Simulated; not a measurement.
Computed with DFT PBE, scalar-relativistic, plane waves, PAW. All cells share a 420 eV cutoff and Γ-centred k meshes spaced at most about 0.3 Å⁻¹ (2π included). No spin polarisation.

These are static total energies at zero pressure.

Two relaxed structures of Sc2GaN3:

A.

```cif
data_structure
_symmetry_space_group_name_H-M 'P3m1'
_symmetry_Int_Tables_number 156
_cell_length_a 3.3789
_cell_length_b 3.3789
_cell_length_c 8.3013
_cell_angle_alpha 90.000
_cell_angle_beta 90.000
_cell_angle_gamma 120.000
_cell_volume 82.08
loop_
_atom_site_label
_atom_site_type_symbol
_atom_site_symmetry_multiplicity
_atom_site_Wyckoff_symbol
_atom_site_fract_x
_atom_site_fract_y
_atom_site_fract_z
_atom_site_occupancy
Sc1 Sc 1 b 0.33333 0.66667 0.00418 1
Sc2 Sc 1 c 0.66667 0.33333 0.65982 1
Ga1 Ga 1 a 0.00000 0.00000 0.33637 1
N1 N 1 c 0.66667 0.33333 0.91556 1
N2 N 1 a 0.00000 0.00000 0.57383 1
N3 N 1 b 0.33333 0.66667 0.26025 1
```

B.

```cif
data_structure
_symmetry_space_group_name_H-M 'P6_3mc'
_symmetry_Int_Tables_number 186
_cell_length_a 3.4575
_cell_length_b 3.4575
_cell_length_c 15.7068
_cell_angle_alpha 90.000
_cell_angle_beta 90.000
_cell_angle_gamma 120.000
_cell_volume 162.61
loop_
_atom_site_label
_atom_site_type_symbol
_atom_site_symmetry_multiplicity
_atom_site_Wyckoff_symbol
_atom_site_fract_x
_atom_site_fract_y
_atom_site_fract_z
_atom_site_occupancy
Sc1 Sc 2 b 0.33333 0.66667 0.33071 1
Sc2 Sc 2 b 0.33333 0.66667 0.65778 1
Ga1 Ga 2 b 0.33333 0.66667 0.00025 1
N1 N 2 b 0.33333 0.66667 0.12552 1
N2 N 2 b 0.33333 0.66667 0.46788 1
N3 N 2 b 0.33333 0.66667 0.79285 1
```

Question: Which form is favoured at zero pressure, and by what margin per atom?

Answer: B is lower, by 48 meV/atom. A has Sc and Ga ordered on zinc blende sites, space group P3m1 (No. 156), 13.7 Å³/atom and a gap of 2.33 eV on its mesh; B has Sc and Ga ordered on wurtzite sites, space group P6_3mc (No. 186), 13.6 Å³/atom and a gap of 2.21 eV. In A, around Sc on its first site lie 4 N at 2.08–2.13 Å; around Ga lie 4 N at 1.97–2.05 Å; N on its first site is surrounded by 4 Sc at 2.08–2.12 Å; 3 more sites not described. In B, Sc on its first site is surrounded by 4 N at 2.08–2.15 Å; Ga is surrounded by 4 N at 1.97–2.06 Å, 6 Sc at 3.18–3.33 Å and 1 N at 3.26 Å; around N on its first site lie 1 Ga at 1.97 Å and 3 Sc at 2.06 Å; 3 more sites not described. Both come from invented guesses. The lowest form computed isn't among them: it has Sc and Ga ordered on rock salt sites, space group P-3m1 (No. 164), 10.9 Å³/atom and lies 24 meV/atom below the best shown.

Kohn–Sham gaps at this level usually fall short of measured ones. Cells relaxed within their symmetry can be saddle points. Some types were kept out of the candidates beforehand, so the set may lack a known form.
